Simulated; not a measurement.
How far is this CoPdO2 from the hull?

Level of theory: DFT PBE, scalar-relativistic, plane waves, PAW. All cells share a 420 eV cutoff and Γ-centred k meshes spaced about 0.3 Å⁻¹ or finer (0.25 for metals, 2π included). Spin is collinear in cells that carry moments; the others ran without spin or lost their moments.

Energies over the elements count from the elements' standard structures at the same level (O₂ as a molecule), with no fitted energy shifts.

Temperature and zero-point effects are left out. In R-3m at 10.5 Å³/atom an odd number of electrons in the primitive cell allows no gap without spin; a larger cell or a magnetic state could open one. No Hubbard U is applied to the 3d shell of Co. The magnetic state reached may not be the lowest.

The competitors are the elements and 9 reference phases of this chemical system (from databases or known types, among them Co2Pd, Co3O4, Co5O8, CoO, CoO2, CoPd3, CoPdO2), relaxed at the same level; some compounds that the part of the Crystallography Open Database at hand lists aren't among them, so the margin is a lower bound.

The candidate was reached from: RbGdO2 type (R-3m).

```cif
data_structure
_symmetry_space_group_name_H-M 'R-3m:H'
_symmetry_Int_Tables_number 166
_cell_length_a 2.7790
_cell_length_b 2.7790
_cell_length_c 19.3287
_cell_angle_alpha 90.000
_cell_angle_beta 90.000
_cell_angle_gamma 120.000
_cell_volume 129.27
loop_
_atom_site_label
_atom_site_type_symbol
_atom_site_symmetry_multiplicity
_atom_site_Wyckoff_symbol
_atom_site_fract_x
_atom_site_fract_y
_atom_site_fract_z
_atom_site_occupancy
Co1 Co 3 a 0.00000 0.00000 0.00000 1
Pd1 Pd 3 b 0.33333 0.66667 0.16667 1
O1 O 6 c 0.66667 0.33333 0.05171 1
```

Question: Is it stable, and against what?

Answer: Not the lowest form: another structure of the same formula lies lower. Its formation energy is -0.491 eV/atom. The lowest competing phase at this composition is this:

```json
{"phase": "CoPdO2", "space group": "R-3m (No. 166)", "source": "COD", "share of atoms": "1.0000", "ΔE_f (eV/atom)": "-0.840"}
```

The candidate lies 0.35 eV/atom above this phase. Its margin to the true hull is at least that. A phase this far over the hull is unlikely to be made. It has the layered alpha-NaFeO2 type. It carries parallel moments up to 0.2 μB.
